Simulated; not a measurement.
## GaP: from a first guess to the relaxed wurtzite type

First guess:

```yaml
crystal:
  lattice:
    - [3.83716, 0.00000, 0.00000]
    - [-1.91858, 3.32307, 0.00000]
    - [0.00000, 0.00000, 6.25456]
  atoms:
    - { symbol: Ga, position: [0.33333, 0.66667, 0.00000] }
    - { symbol: Ga, position: [0.66667, 0.33333, 0.50000] }
    - { symbol: P, position: [0.33333, 0.66667, 0.37600] }
    - { symbol: P, position: [0.66667, 0.33333, 0.87600] }
```

Method: DFT, PBE, PAW with the program's default frozen-core files, scalar-relativistic.

Cell and atoms relax within the symmetry of the start on a 10×10×6 k mesh with 0.08 eV Fermi–Dirac smearing.

The start is built from a prototype, known or not as a phase of this compound; the cutoff is 420 eV.

Q: What is the pressure of the first guess?

A: 3.87 GPa.

Q: What does it relax to?

A: a = 3.882 Å, b = 3.882 Å, c = 6.396 Å, α = 90.00°, β = 90.00°, γ = 120.00° (conventional cell), 20.86 Å³ per atom:
Space group P6_3mc (No. 186). a = 3.882 Å, b = 3.882 Å, c = 6.396 Å, α = 90.00°, β = 90.00°, γ = 120.00°
```
atom  site  symmetry       x       y       z
  Ga    2b       3m.  0.3333  0.6667  0.0010
   P    2b       3m.  0.3333  0.6667  0.3750
```

Q: How much energy does the relaxation release?

A: 12 meV/atom.

Time and hardware: the run behind this (4 atoms in its input) took 50 s of wall time on one thread (processor not recorded). The program was a development build.
